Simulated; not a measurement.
# Levels of theory for BiOCl (PbFCl type)

All numbers come from an electronic-structure code. These are computed values for a non-magnetic cell that may be hypothetical; none is a measurement.

BiOCl in the PbFCl-type structure, relaxed with r2SCAN+rVV10. The symmetry is P4/nmm (No. 129, tetragonal); a = 3.887 Å, c = 7.375 Å in the conventional setting, 18.57 Å³ an atom. O has 4 Bi at 2.31 Å and 4 Cl at 3.24 Å; Bi has 4 O at 2.31 Å and 4 Cl at 3.05 Å; Cl has 4 Bi at 3.05 Å and 4 O at 3.24 Å.

```cif
data_structure
_symmetry_space_group_name_H-M 'P4/nmm:1'
_symmetry_Int_Tables_number 129
_cell_length_a 3.8867
_cell_length_b 3.8867
_cell_length_c 7.3751
_cell_angle_alpha 90.000
_cell_angle_beta 90.000
_cell_angle_gamma 90.000
_cell_volume 111.41
loop_
_atom_site_label
_atom_site_type_symbol
_atom_site_symmetry_multiplicity
_atom_site_Wyckoff_symbol
_atom_site_fract_x
_atom_site_fract_y
_atom_site_fract_z
_atom_site_occupancy
O1 O 2 a 0.50000 0.50000 0.00000 1
Bi1 Bi 2 c 0.50000 0.00000 0.82998 1
Cl1 Cl 2 c 0.50000 0.00000 0.35083 1
```

Relaxed lattice by functional, symmetry kept:
```tsv
functional	k mesh	a (Å)	c (Å)	volume (Å³/atom)
PBE-D3(BJ)	6×6×4	3.907	7.345	18.68
r2SCAN+rVV10	6×6×4	3.887	7.375	18.57
PBE-D4	6×6×4	3.906	7.352	18.70
```

Gaps on the r2SCAN+rVV10 cell, each the least over its mesh and the special points:
```csv
level,k mesh,gap (eV),kind,edges,least direct gap (eV),rough cost
LDA,6×6×4,2.47,indirect,Z–R (0.82) → Z,2.83,9 core-seconds
PBE,6×6×4,2.61,indirect,Z–R (0.80) → Z,3.01,14 core-seconds
PBE+SOC,6×6×4,2.30,indirect,Z–R (0.82) → Z,2.69,70 core-seconds
r2SCAN,6×6×4,3.02,indirect,Z–R (0.82) → Z,3.46,19 core-seconds
HSE06,4×4×2,3.58,indirect,Z–R (0.82) → Z,4.12,2.3 core-minutes
DDH-PBE0,4×4×2,3.70,indirect,Z–R (0.82) → Z,4.20,3 core-minutes
PBE0,4×4×2,4.27,indirect,Z–R (0.82) → Z,4.82,2.2 core-minutes
Hartree-Fock,4×4×2,10.02,indirect,Z–R (0.82) → Z,10.95,2.8 core-minutes
```
PBE: smearing of 0.02 eV; the others have fixed occupations.
Wave cutoffs: 420 eV, 500 eV (r2SCAN).
Points off the special ones are mesh points or PBE's searched band edges, reused at the other levels.
Costs come from shared machines and give only the order; PBE's includes the band path. The runs had 4 threads of Arm Neoverse V1, on a shared host.

HSE06 gives an indirect gap of 3.58 eV, from Z–R (0.82 of the way from Z) to Z; the least direct gap is 4.12 eV at Z. Spin-orbit coupling changes the PBE gap by -0.31 eV, to 2.30 eV.

r2SCAN covers 42 % of the step from PBE to HSE06, while HSE06 needs about 7 times r2SCAN's cost (on a coarser mesh). For gaps to 0.1 eV, spin-orbit coupling (up to 0.32 eV here) has to be included. All these functionals give a gap of the same kind, indirect.

r2SCAN (ground state on 6×6×4): ε∞: 6.02 along x and y, 4.71 along z. Born charges, averaged over directions: O -2.93, Bi +4.79, Cl -1.86 e. PBE (ground state on 6×6×4): The clamped-ion dielectric constant comes out as 6.51 along x and y, 5.06 along z. Born charges, averaged over directions: O -2.89, Bi +4.76, Cl -1.87 e.

Only the levels marked +SOC include spin-orbit coupling.

The meshes of the hybrids are coarse, so their gaps aren't converged to the digits shown.
